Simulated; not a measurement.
Computed with DFT PBE, scalar-relativistic, plane waves, PAW. All cells share a 420 eV cutoff and Γ-centred k meshes spaced about 0.3 Å⁻¹ or finer (0.25 for metals, 2π included). No spin polarisation.

Temperature and zero-point effects are left out.

Compare these two cells of CdIn2O2, each relaxed at this level.

A.

```xyz
10
Lattice="3.4062 0.0000 0.0000 -1.7031 2.9499 0.0000 0.0000 0.0000 21.0728" Properties=species:S:1:pos:R:3 pbc="T T T"
Cd    0.0000    0.0000    0.0000
Cd    0.0000    0.0000   10.5364
In    1.7031    0.9833    3.8256
In    0.0000    1.9666   14.3619
In    1.7031    0.9833    6.7108
In    0.0000    1.9666   17.2472
O     0.0000    1.9666    2.9638
O     1.7031    0.9833   13.5002
O     0.0000    1.9666    7.5726
O     1.7031    0.9833   18.1090
```

B.

```xyz
5
Lattice="3.4087 0.0000 0.0000 -1.7044 2.9520 0.0000 0.0000 0.0000 10.7008" Properties=species:S:1:pos:R:3 pbc="T T T"
Cd    0.0000    0.0000    0.0000
In    0.0000    0.0000    6.7922
In    0.0000    0.0000    3.9086
O     1.7044    0.9840    7.6525
O     0.0000    1.9680    3.0483
```

Question: Which form is favoured at zero pressure, and by what margin per atom?

Answer: A is lower, by 6 meV/atom. A has space group P6_3/mmc (No. 194), 21.2 Å³/atom and no gap on its mesh; B has space group P-3m1 (No. 164), 21.5 Å³/atom and no gap. Counting O atoms around Cd and In (those within 1.25 times the shortest such distance or 1.15 times the sum of covalent radii; the shortest distance is added where it exceeds 1.18 times the sum of covalent radii), A and B both have Cd 6 from 3.6 Å, In 3. Both come from trial cells of a structure search, whose lowest cell (P-3m1, 18.0 Å³/atom) lies 42 meV/atom below the lower of the two.

The k mesh leaves some 4 meV/atom of noise in the energy of each metallic cell. No dispersion correction is applied, so the spacing and binding between layers, chains or molecules are poorly described (P6_3/mmc, P-3m1), and this can change margins and order among such cells. Trial moments fell under 0.15 μB along the way in P6_3/mmc and P-3m1; another start might hold them. With atoms moved at random, A (by 40 meV/atom) fell into a lower structure. B had no clear such test and can be a saddle point. Some candidate types were left out of the draw beforehand, so a known form may be missing.

Wall time of the runs with 5 to 10 atoms in the input, where recorded: PBE single point (4 runs), 11 to 23 s each; PBE cell relaxation (3 runs), 72 s to 2.6 min each. They ran on one thread of Arm Neoverse V2. Launch command: `dft run input.yaml --threads 1 --pin off --max-ram 2560MiB --backend cpu --events-out ev --progress --plain --runs-dir out`. The times give a sense of scale, and aren't a controlled comparison. The hosts were shared with other jobs. The program was a development build.
